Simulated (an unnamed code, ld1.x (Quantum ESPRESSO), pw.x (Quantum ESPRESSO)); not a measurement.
## strontium: does the TM potential hold in the solid?

```json
{"Element": "strontium", "Generator": "ld1.x (Quantum ESPRESSO) 7.5", "Type": "norm-conserving Troullier–Martins (Kleinman–Bylander form)", "Functional": "PBE", "Relativity": "scalar-relativistic", "Frozen core": "[Kr]", "Valence charge": "2", "Reference configuration": "4d0 5s1.5 5p0.5", "Partial waves": "5p (bound): rc 3.45 bohr; 4d (bound, empty): rc 3.05 bohr; 5s (bound): rc 3.75 bohr", "Local potential": "the s channel", "Core correction": "Bessel-smoothed model core inside 3.05 bohr"}
```

Atomic tests: cutoffs needed: 6 Ry and 8 Ry (the cutoffs (Ry, on a coarse ladder) from which the occupation-weighted sum of valence levels, in a spherical-Bessel basis at the reference potential, stays within 10 and 1 mRy of its value at 400 Ry) The cutoffs count occupied waves only; the empty 4d level needs 15 Ry at the loose tolerance.; ghost test: no extra level below or beside the all-electron valence levels (p, d, s, f tested) (spherical-Bessel basis up to 400 Ry, 20 bohr box); largest excitation error: -54 meV (all-electron minus pseudo) for 4d1 5s0 5p0, out of 7 test configurations.

Crystal test: bcc Sr in pw.x 7.5, no spin, 10³ k-points, Fermi–Dirac smearing 0.01 Ry, cutoffs 50/200 Ry. The reference is all-electron LAPW (unnamed code) with the same functional, mesh and smearing; V0 and B0 come from Birch–Murnaghan fits to the pressures at five volumes. Errors are pseudo minus all-electron; Δ is the rms difference of the E(V) curves that follow from these fits, minima aligned, over ±6 % about the mean V0. Mesh and smearing are coarse, so the numbers serve the comparison and aren't converged zero-temperature values; the lattice is a test structure that the element need not adopt.

```json
{"V (Å³/atom)": "51.857", "P all-electron (GPa)": "0.64", "P pseudo (GPa)": "0.82"}
{"V (Å³/atom)": "53.221", "P all-electron (GPa)": "0.31", "P pseudo (GPa)": "0.46"}
{"V (Å³/atom)": "54.586", "P all-electron (GPa)": "0.01", "P pseudo (GPa)": "0.13"}
{"V (Å³/atom)": "55.951", "P all-electron (GPa)": "-0.27", "P pseudo (GPa)": "-0.16"}
{"V (Å³/atom)": "57.315", "P all-electron (GPa)": "-0.51", "P pseudo (GPa)": "-0.43"}
```

All-electron: a0 = 4.780 Å (V0 = 54.61 Å³/atom), B0 = 11.4 GPa.

Pseudopotential: mean pressure error (GPa): +0.13; a0 (Å): 4.796; a0 error (%): +0.34; B0 error (%): +4.7; Δ (meV/atom): 1.5.

Q: At the middle volume, how do free energy and pressure move when the wave cutoff is lowered (ecutrho kept at four times it)?

A:

```
cutoff (Ry)  shift of F (meV/atom)  shift of P (GPa)
         22                   +0.6             -0.00
         30                   +0.2             +0.00
         40                   +0.0             +0.00
```

Input at the middle volume:

```
&control
  calculation='scf', prefix='x', pseudo_dir='./', outdir='./tmp', tstress=.true., disk_io='low'
/
&system
  ibrav=0, nat=1, ntyp=1, ecutwfc=50, ecutrho=200, nbnd=8,
  occupations='smearing', smearing='fd', degauss=0.01
/
&electrons
  conv_thr=1e-09, mixing_beta=0.4, electron_maxstep=70
/
ATOMIC_SPECIES
Sr 1.0 Sr.UPF
CELL_PARAMETERS angstrom
  -2.38968373 2.38968373 2.38968373
  2.38968373 -2.38968373 2.38968373
  2.38968373 2.38968373 -2.38968373
ATOMIC_POSITIONS crystal
Sr 0.0000 0.0000 0.0000
K_POINTS automatic
10 10 10 0 0 0
```

```bash
pw.x < Sr.scf.in > Sr.scf.out
```

Lines of the output:

```
Message from routine setup:
     using ibrav=0 with symmetry is DISCOURAGED, use correct ibrav instead
     lattice parameter (alat)  =       7.8217  a.u.
     unit-cell volume          =     368.3646 (a.u.)^3
     number of electrons       =         2.00
     number of Kohn-Sham states=            8
     kinetic-energy cutoff     =      50.0000  Ry
     charge density cutoff     =     200.0000  Ry
     scf convergence threshold =      1.0E-09
     Exchange-correlation= PBE
     number of k points=    47  Fermi-Dirac smearing, width (Ry)=  0.0100
     iteration #  1     ecut=    50.00 Ry     beta= 0.40
     c_bands:  1 eigenvalues not converged
     total energy              =      -4.03190349 Ry
     estimated scf accuracy    <       0.00055169 Ry
     iteration #  2     ecut=    50.00 Ry     beta= 0.40
     total energy              =      -4.03209715 Ry
     estimated scf accuracy    <       0.00022032 Ry
     iteration #  3     ecut=    50.00 Ry     beta= 0.40
     total energy              =      -4.03211046 Ry
     estimated scf accuracy    <       0.00000023 Ry
     iteration #  4     ecut=    50.00 Ry     beta= 0.40
     c_bands:  1 eigenvalues not converged
     total energy              =      -4.03211156 Ry
     estimated scf accuracy    <       0.00000018 Ry
     iteration #  5     ecut=    50.00 Ry     beta= 0.40
     total energy              =      -4.03211157 Ry
     estimated scf accuracy    <       0.00000004 Ry
     iteration #  6     ecut=    50.00 Ry     beta= 0.40
     the Fermi energy is     1.8773 ev
!    total energy              =      -4.03211158 Ry
     estimated scf accuracy    <          2.2E-10 Ry
     smearing contrib. (-TS)   =      -0.00608484 Ry
     The total energy is F=E-TS. E is the sum of the following terms:
     one-electron contribution =       1.08100314 Ry
     hartree contribution      =       0.00350432 Ry
     xc contribution           =      -3.49877326 Ry
     ewald contribution        =      -1.61176092 Ry
     convergence has been achieved in   6 iterations
          total   stress  (Ry/bohr**3)                   (kbar)     P=        1.29
```

The run at the middle volume (47 k-points, 6 iterations) took about 9.6 s on one core of a shared host (Neoverse-V1, 32 threads, 247 GiB, load 21).
